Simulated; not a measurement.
# Energy ranking of Ta₃P₄ structures

Computed with an electronic-structure code, DFT PBE, scalar-relativistic, plane waves, PAW. Settings: cutoff 420 eV, Γ-centred meshes spaced at most about 0.3 Å⁻¹, and about 0.25 Å⁻¹ or finer for metals (2π included), Gaussian smearing. No spin polarisation.

The zero of energy is the elements' standard structures at the same level; no fitted shifts are applied. The references include black phosphorus.

These are static total energies at zero pressure. The comparison covers the computed candidates alone. Spin–orbit coupling, which can matter for Ta, is left out. The reference form of P is held partly by dispersion forces, which this level lacks.

Invented guesses were relaxed alike, and ends that match in structure were merged. ΔE counts from the first row. Coordination counts P atoms around Ta (those within 1.25 times the shortest such distance or 1.15 times the sum of covalent radii; a plus sign parts nearer from farther groups; the shortest distance is added where it is long for a bond; a slash parts the counts of unlike sites). The ends were matched against large subsets of the Crystallography Open Database and the Materials Project, so a missing match doesn't prove that a structure is unreported.

```
#                                        reached from  type and space group  atoms  Å³/atom                      coordination  ΔE (meV/atom)  gap on mesh (eV)  in databases
1  a relaxed cell, shaken at random and relaxed again      I4/mmm (No. 139)      7     15.1                        Ta 5+1/8+2              0              0.00      no match
2  ordered vacancies on the cation sites of rock salt      P4/mmm (No. 123)      7     17.8                              Ta 6            314              0.00      no match
3                                         random cell       F-43m (No. 216)      7     20.1  Ta 4/12 from 3.4 Å/12 from 3.5 Å           2054              0.00      no match
```

The lowest: Space group I4/mmm (No. 139), tetragonal, a = 3.282 Å, c = 19.626 Å. Ta on a site of symmetry 4/mmm is surrounded by 8 P at 2.67 Å, 2 P at 2.92 Å and 4 Ta at 3.28 Å; around Ta on a site of symmetry 4mm lie 5 P at 2.52–2.58 Å, 1 P at 2.98 Å, 4 Ta at 3.06 Å and 4 Ta at 3.28 Å; P on its first site is surrounded by 4 Ta at 2.52 Å, 4 P at 2.82 Å, 2 Ta at 2.92–2.98 Å and 4 P at 3.28 Å; P on its second site has 5 Ta at 2.58–2.67 Å, 1 P at 2.65 Å, 4 P at 2.82 Å and 4 P at 3.28 Å. Its energy over the elements is −0.65 eV/atom. It lies below the elements, which doesn't yet make it stable against other compounds or structures. An observed structure of this formula, if there is one, may be missing.

```
Ta P
1.0
    -1.64084    1.64084    9.81306
     1.64084   -1.64084    9.81306
     1.64084    1.64084   -9.81306
Ta P
3 4
Cartesian
  0.0000 0.0000 0.0000
  0.0000 0.0000 5.9051
  0.0000 0.0000 13.7210
  0.0000 0.0000 16.7020
  0.0000 0.0000 2.9241
  0.0000 0.0000 11.1360
  0.0000 0.0000 8.4901
```

The second: Space group P4/mmm (No. 123), tetragonal, a = 3.556 Å, c = 9.849 Å. Ta on a site of symmetry 4mm is surrounded by 6 P at 2.40–2.53 Å; around Ta on a site of symmetry 4/mmm lie 6 P at 2.51–2.64 Å; P on a site of symmetry 4/mmm has 6 Ta at 2.51–2.53 Å; P on a site of symmetry 4mm is surrounded by 5 Ta at 2.52–2.64 Å; 1 more site not described. Counting P atoms around Ta, the first has Ta 5+1/8+2 and the second has Ta 6. Shaken at random and relaxed again, row 2 falls into row 1, 0.31 eV/atom lower, so it is a saddle point or a shallow minimum. Cells without such a test can be saddle points.

```cif
data_structure
_symmetry_space_group_name_H-M 'P 1'
_symmetry_Int_Tables_number 1
_cell_length_a 3.5557
_cell_length_b 3.5557
_cell_length_c 9.8486
_cell_angle_alpha 90.000
_cell_angle_beta 90.000
_cell_angle_gamma 90.000
_cell_volume 124.51
loop_
_atom_site_label
_atom_site_type_symbol
_atom_site_fract_x
_atom_site_fract_y
_atom_site_fract_z
_atom_site_occupancy
Ta1 Ta 0.00000 0.00000 0.75667 1
Ta2 Ta 0.50000 0.50000 0.50000 1
Ta3 Ta 0.00000 0.00000 0.24333 1
P1 P 0.00000 0.00000 0.50000 1
P2 P 0.50000 0.50000 0.23214 1
P3 P 0.00000 0.00000 0.00000 1
P4 P 0.50000 0.50000 0.76786 1
```

Some candidate types were left out of the draw beforehand, so a known form may be missing.
